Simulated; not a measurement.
A trial structure of MnSi was built thus: species swapped into a database cell of AgI (P4/nmm, No. 129), with Si on the Ag sites and Mn on the I sites. Its size is a rough estimate.

```cif
data_structure
_symmetry_space_group_name_H-M 'P4/nmm:1'
_symmetry_Int_Tables_number 129
_cell_length_a 3.4480
_cell_length_b 3.4480
_cell_length_c 4.5170
_cell_angle_alpha 90.000
_cell_angle_beta 90.000
_cell_angle_gamma 90.000
_cell_volume 53.70
loop_
_atom_site_label
_atom_site_type_symbol
_atom_site_symmetry_multiplicity
_atom_site_Wyckoff_symbol
_atom_site_fract_x
_atom_site_fract_y
_atom_site_fract_z
_atom_site_occupancy
Mn1 Mn 2 c 0.50000 0.00000 0.30000 1
Si1 Si 2 a 0.00000 0.00000 0.00000 1
```

Theory: DFT PBE, scalar-relativistic, plane waves, PAW. Cutoff 420 eV, Gaussian smearing, Γ-centred meshes. Cell and atoms relax first on a coarse mesh, the cell is then made exact in the group found at 0.06 to 0.08 Å, and last on a converged mesh; the steps can't lower the symmetry of their start. Collinear spin, starting moments Mn 4.0 (×2) μB; the moments died out early, so the last step has no spin.

A guess keeps its type if space group and coordination stay and the shape of the cell changes little (axis ratios within about 15 %, angles within 6°); the volume may change.

Problem. Will the relaxed cell still be of the starting type?

Solution. It doesn't keep its type. The symmetry goes from P4/nmm (No. 129) to Pm-3m (No. 221), and the primitive cell from 4 to 2 atoms. The end has the caesium chloride type. The volume per atom shrinks by 18.7 %, from 13.4 to 10.9 Å³. The shortest distance goes from 2.19 Å (Mn–Si) to 2.42 Å (Mn–Si). Counting neighbours within 15 % of an atom's shortest distance, the start has Mn 4, Si 8 and the end Mn 8, Si 8. In detail, at the end Mn is surrounded by 8 Si at 2.42 Å and 6 Mn at 2.80 Å; Si has 8 Mn at 2.42 Å and 6 Si at 2.80 Å.

```cif
data_structure
_symmetry_space_group_name_H-M 'Pm-3m'
_symmetry_Int_Tables_number 221
_cell_length_a 2.7951
_cell_length_b 2.7951
_cell_length_c 2.7951
_cell_angle_alpha 90.000
_cell_angle_beta 90.000
_cell_angle_gamma 90.000
_cell_volume 21.84
loop_
_atom_site_label
_atom_site_type_symbol
_atom_site_symmetry_multiplicity
_atom_site_Wyckoff_symbol
_atom_site_fract_x
_atom_site_fract_y
_atom_site_fract_z
_atom_site_occupancy
Mn1 Mn 1 b 0.50000 0.50000 0.50000 1
Si1 Si 1 a 0.00000 0.00000 0.00000 1
```

The last run used a 16×16×16 mesh for its 2-atom cell and Gaussian smearing of 0.10 eV. Trial moments died out on the coarse mesh, so the last step has no spin; another magnetic start might hold. Symmetry constrained the relaxation, so the result can be a saddle point. Another cell of the same search, in P2_13, lies 138 meV/atom lower, so this cell isn't the stable form at this level.

Run times: 3 of the runs behind this (PBE cell relaxation; inputs of 2 to 8 atoms) took 3.5 to 81 s of wall time each, on one thread of Intel Xeon 6975P-C (Granite Rapids). Launch command: `dft run input.yaml --threads 1 --pin off --max-ram 2560MiB --backend cpu --events-out ev --progress --plain --runs-dir out`. The hosts were shared with other jobs. The program was a development build.
